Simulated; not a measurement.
A plane-wave DFT run (scalar-relativistic PAW potentials unless the input names others): input and command.

```yaml
crystal:
  lattice:
    - [0.0, 2.9333, 2.9333]
    - [2.9333, 0.0, 2.9333]
    - [2.9333, 2.9333, 0.0]
  atoms:
    - { symbol: Ag, position: [0.0, 0.0, 0.0] }
    - { symbol: I, position: [0.5, 0.5, 0.5] }
basis:
  ecutwfc: 420
  ecutrho_ratio: 2
kpoints:
  mp_grid: { grid: [10, 10, 10] }
hamiltonian:
  xc: pbesol
scf:
  occupations: { method: gaussian, width: 0.02 }
  max_iter: 60
output:
  forces: true
  eigenvalues: true
  stress: true
```

```bash
dft run input.yaml --threads 1 --pin off --max-ram 1228MiB --backend cpu --events-out ev --progress --plain --runs-dir out
```

Abridged log:
```
Warning: basis.ecutrho_ratio = 2 (ecutrho = 840 eV) is below the records' recommended 1680 eV
settings of this run that can trade accuracy for cost: basis.ecutrho_ratio < 4. Do not mix this run's numbers with those of runs without the same settings; the input reference describes each key
Pseudopotentials: kind: paw
Pseudopotential: Ag, paw, valence charge 19, recommended cutoff 420 eV (normal)
Pseudopotential: I, paw, valence charge 17, recommended cutoff 420 eV (normal)
Functional definition: PBEsol
Crystal: 2 atoms, lattice volume = 50.478 Å³
Basis set: ecut = 420 eV, 965 PW (Γ), exchange–correlation on 48×48×48 points (8 copies of the dense FFT grid, shifted against one another)
Bands: 22, of which v1, the nominal top of the filled ones, is band 18 counted from 1 (17 counted from 0)
Symmetry: 48 space group operations
Space group: Fm-3m (ITA 225), of the structure as read, at distance tolerance 3.7e-5 Å
k-points: 47 of 1000
Initial density: superposition of atomic densities (neutral atoms: chi_scale 0, normalization atom), corrected by the library's trained network
Initial wavefunctions: pseudopotential atomic-orbital guess
Functional: x = pbesol(κ = 0.804, μ = 0.12345679), c = pbesol(β = 0.046)
SCF iter   1: F=—  HF=-14954.796841 eV  |F-HF|=—  |Δ(HF+E_count)|=         —  Δρ=5.76e-3  dr2=1.68e-2  ethr=1.77e-3  ⟨swp⟩=6.3  Hψ=5001  notcnv=0
SCF iter   2: F=—  HF=-14954.791402 eV  |F-HF|=—  |Δ(HF+E_count)|=   5.44e-3  Δρ=2.46e-3  dr2=2.32e-3  ethr=4.65e-5  ⟨swp⟩=2.9  Hψ=2467  notcnv=0
SCF iter   3: F=—  HF=-14954.790829 eV  |F-HF|=—  |Δ(HF+E_count)|=   5.73e-4  Δρ=8.14e-4  dr2=2.42e-4  ethr=6.45e-6  ⟨swp⟩=2.0  Hψ=2020  notcnv=0
SCF iter   4: F=—  HF=-14954.790808 eV  |F-HF|=—  |Δ(HF+E_count)|=   2.06e-5  Δρ=3.37e-4  dr2=2.61e-5  ethr=6.73e-7  ⟨swp⟩=2.0  Hψ=1280  notcnv=0
SCF iter   5: F=—  HF=-14954.790824 eV  |F-HF|=—  |Δ(HF+E_count)|=   1.58e-5  Δρ=3.78e-5  dr2=3.50e-7  ethr=7.26e-8  ⟨swp⟩=2.3  Hψ=1509  notcnv=0
SCF iter   6: F=-14954.790824 eV  HF=-14954.790824 eV  |F-HF|=2.10e-9  |Δ(HF+E_count)|=   2.64e-7  Δρ=4.25e-6  dr2=7.03e-9  ethr=2.78e-10  ⟨swp⟩=6.1  Hψ=4313  notcnv=0
SCF 1 converged in 6 iterations: F = -14954.790824 eV  dr2 = 7.03e-9
SCF converged after 6 iterations
Free energy (F): -14954.790824 eV
Harris-Foulkes:  -14954.790824 eV  (|F-HF|=2.10e-9)
Internal energy: -14954.790824 eV  (E = F + TS)
E sigma→0 (E₀):  -14954.790824 eV
Fermi energy:    11.565183 eV
--- Forces (eV/Å), atoms counted from 1 ---
  atom   1  Ag     0.00000000     0.00000000     0.00000000
  atom   2  I      0.00000000     0.00000000     0.00000000
--- Stress (GPa, compression-positive) ---
        3.298753       0.000000       0.000000
        0.000000       3.298753       0.000000
        0.000000       0.000000       3.298753
  P = ⅓ Tr σ = 3.2988 GPa (32.988 kbar)
settings of this run that can trade accuracy for cost: basis.ecutrho_ratio < 4. Do not mix this run's numbers with those of runs without the same settings; the input reference describes each key
```

One setting here is unusual or wrong in general: a density cutoff too low for products of the waves, which reach up to 4 times the waves' cutoff (basis.ecutrho_ratio: not typed → 2). For this cell it did little harm to the result: the run converged in 6 SCF iterations (reference: 6) with an energy at zero smearing 0.41 meV/atom below the reference's, pressure 3.30 GPa, largest force 0.000 eV/Å, gap on the mesh 0.20 eV. A reference run from the same start on usual settings converged with pressure 3.32 GPa, largest force 0.000 eV/Å, gap on the mesh 0.20 eV.

The run took 8 s on 1 thread of Arm Neoverse N1, on a shared host, peak memory 0.33 GiB.